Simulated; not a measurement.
## FeB-type CmSi

Computed with an electronic-structure code (plane waves, PAW, 420 eV cutoff): PBE, scalar-relativistic, collinear spin, 4×8×6 k-mesh, Gaussian smearing of 0.05 eV; PAW files: the program's generated set soft_2.

```
Cm Si
1.0
     8.02822    0.00000    0.00000
     0.00000    3.92206    0.00000
     0.00000    0.00000    5.78407
Cm Si
4 4
Direct
  0.82019 0.25000 0.11545
  0.32019 0.25000 0.38455
  0.17981 0.75000 0.88455
  0.67981 0.75000 0.61545
  0.96537 0.25000 0.62346
  0.46537 0.25000 0.87654
  0.03463 0.75000 0.37654
  0.53463 0.75000 0.12346
```

The compound is reported in the structure type of the start.

Magnetic state: ferromagnetic, site spin moments Cm 6.80 μB.

The pressure at this geometry is -0.9 GPa.

Which orbitals carry the states at the Fermi level, and how many states are there?

Within 0.1 eV of it: Cm 6d 55 %, Cm 5f 21 %, Si 3p 16 % (shares among the projected shells). The density of states at the Fermi level is about 6.7 states/eV per cell, averaged over 0.3 eV.

Density of states (tetrahedra, averaged over 0.4 eV; states/eV per cell of 8 atoms; energy in eV from the Fermi level; projections on Löwdin-orthogonalised atomic orbitals, summed over sites):

| E | total | Cm 5f up | Cm 5f down | Cm 6d up | Si 3p | Cm 6d down |
| --- | --- | --- | --- | --- | --- | --- |
| -5.65 | 1.7 | 0.0 | 0.0 | 0.0 | 0.3 | 0.4 |
| -5.25 | 0.1 | 0.0 | 0.0 | 0.0 | 0.0 | 0.0 |
| -4.85 | 0.4 | 0.0 | 0.0 | 0.1 | 0.2 | 0.0 |
| -4.45 | 2.3 | 0.2 | 0.0 | 0.4 | 1.1 | 0.0 |
| -4.05 | 3.6 | 0.3 | 0.0 | 0.4 | 1.8 | 0.3 |
| -3.65 | 4.8 | 1.1 | 0.0 | 0.5 | 2.1 | 0.4 |
| -3.25 | 15.9 | 11.7 | 0.0 | 0.7 | 2.5 | 0.3 |
| -2.85 | 54.0 | 50.4 | 0.1 | 0.7 | 1.8 | 0.5 |
| -2.45 | 7.5 | 3.1 | 0.1 | 0.7 | 2.5 | 0.6 |
| -2.05 | 7.4 | 1.2 | 0.2 | 1.1 | 3.5 | 1.0 |
| -1.65 | 6.8 | 0.8 | 0.1 | 1.7 | 3.0 | 0.6 |
| -1.25 | 6.2 | 0.3 | 0.3 | 1.4 | 2.6 | 1.2 |
| -0.85 | 3.8 | 0.1 | 0.2 | 2.0 | 0.9 | 0.4 |
| -0.45 | 3.5 | 0.1 | 0.3 | 1.8 | 0.6 | 0.5 |
| -0.05 | 6.4 | 0.1 | 1.2 | 1.6 | 1.0 | 1.9 |
| 0.35 | 8.8 | 0.1 | 4.3 | 1.3 | 0.8 | 1.7 |
| 0.75 | 26.5 | 0.0 | 22.3 | 0.9 | 0.6 | 1.8 |
| 1.15 | 35.6 | 0.1 | 32.2 | 1.2 | 0.7 | 0.9 |
| 1.55 | 7.7 | 0.0 | 4.1 | 1.3 | 0.6 | 1.3 |
| 1.95 | 5.4 | 0.1 | 1.1 | 1.8 | 0.7 | 1.1 |
| 2.35 | 5.9 | 0.1 | 0.7 | 2.2 | 0.8 | 0.9 |
| 2.75 | 5.1 | 0.0 | 0.4 | 1.9 | 0.7 | 1.0 |
| 3.15 | 6.3 | 0.0 | 0.5 | 1.8 | 0.9 | 1.7 |
| 3.55 | 8.2 | 0.0 | 0.4 | 2.5 | 1.1 | 2.1 |
| 3.95 | 6.8 | 0.0 | 0.2 | 2.1 | 1.0 | 1.8 |
| 4.35 | 6.6 | 0.0 | 0.2 | 2.0 | 1.0 | 1.7 |
| 4.75 | 7.7 | 0.0 | 0.2 | 2.2 | 1.2 | 2.3 |
| 5.15 | 7.5 | 0.0 | 0.1 | 2.4 | 1.3 | 1.9 |

Without a U the 5f levels of Cm lie too near the Fermi level, so their share of the states there, and what hangs on it, is overstated. Spin–orbit coupling, which matters for such heavy elements, is left out. The run wasn't fully tested for a lower electronic state. Site moments are of spin, integrated over atomic spheres.

Timing: the run behind this (8 atoms in its input, 3 SCF iterations) took 2.7 min on 4 threads of Arm Neoverse V2, with a peak memory of 3.1 GiB. The command was `dft run input.yaml --threads 4 --pin off --max-ram 8192MiB --backend cpu --events-out ev --progress --plain --runs-dir out`. The host was shared, and the program was a development build.
